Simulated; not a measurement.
A trial structure of BN was built thus: 3-, 4-connected net, elements by coordination (Fdd2, No. 43). Its size is a rough estimate.

```
CELL_PARAMETERS angstrom
0.00000 4.14283 2.10947
2.78022 0.00000 2.10947
2.78022 4.14283 0.00000
ATOMIC_POSITIONS crystal
B 0.86962 0.56482 0.70640
B 0.56482 0.86962 0.85917
B 0.54360 0.39083 0.38038
B 0.39083 0.54360 0.68518
N 0.94831 0.43712 0.95885
N 0.43712 0.94831 0.65572
N 0.29115 0.59428 0.30169
N 0.59428 0.29115 0.81288
```

Method: DFT PBE, scalar-relativistic, plane waves, PAW. Cutoff 420 eV, Gaussian smearing, Γ-centred meshes. Cell and atoms relax first on a coarse mesh and then on a converged one. In between, the cell is made exact in the group found at 0.06 Å. The steps can't lower the symmetry of their start. No spin polarisation in the relaxation; trial moments died out in a coarse test.

A guess keeps its type if space group and coordination stay and the shape of the cell changes little (axis ratios within about 15 %, angles within 6°); the volume may change.

Task: Does it keep its structure type, or change into something else?

Result: It doesn't keep its type. The symmetry goes from Fdd2 (No. 43) to I-42d (No. 122). The volume per atom grows by 45.2 %, from 6.1 to 8.8 Å³. The shortest distance stays 1.41 Å (B–N). Counting neighbours within 15 % of an atom's shortest distance, the start has B 4, N 3 and the end B 3, N 3. In detail, at the end around B lie 1 N at 1.41 Å and 2 N at 1.49 Å; N is surrounded by 1 B at 1.41 Å and 2 B at 1.49 Å.

```yaml
crystal:
  lattice:
    - [-3.01639, 3.01639, 1.93936]
    - [3.01639, -3.01639, 1.93936]
    - [3.01639, 3.01639, -1.93936]
  atoms:
    - { symbol: B, position: [0.87500, 0.50644, 0.13144] }
    - { symbol: B, position: [0.37500, 0.74356, 0.86856] }
    - { symbol: B, position: [0.49356, 0.62500, 0.36856] }
    - { symbol: B, position: [0.25644, 0.12500, 0.63144] }
    - { symbol: N, position: [0.87500, 0.73973, 0.36473] }
    - { symbol: N, position: [0.37500, 0.51027, 0.63527] }
    - { symbol: N, position: [0.26027, 0.62500, 0.13527] }
    - { symbol: N, position: [0.48973, 0.12500, 0.86473] }
```

Formation energies are uncorrected and refer to the elements' standard structures at the same level (N₂ as a molecule).

Task: At what energy does it end?

Result: −0.905 eV/atom. A negative formation energy is needed for stability but isn't enough: competing phases decide.

The last run used an 8×8×8 mesh for its 8-atom cell and Gaussian smearing of 0.02 eV. A later test with randomly moved atoms came back to the same energy, though modes that don't fit the test's cell weren't probed.

Wall-clock times with 8 atoms in the input, where recorded: PBE single point (2 runs), 9.3 to 41 s each; PBE cell relaxation (2 runs), 72 s to 4.7 min each. They ran on one thread of Arm Neoverse N1. Launch command: `dft run input.yaml --threads 1 --pin off --max-ram 2560MiB --backend cpu --events-out ev --progress --plain --runs-dir out`. Each time covers all that its run computed. The hosts were shared with other jobs. The program was a development build.
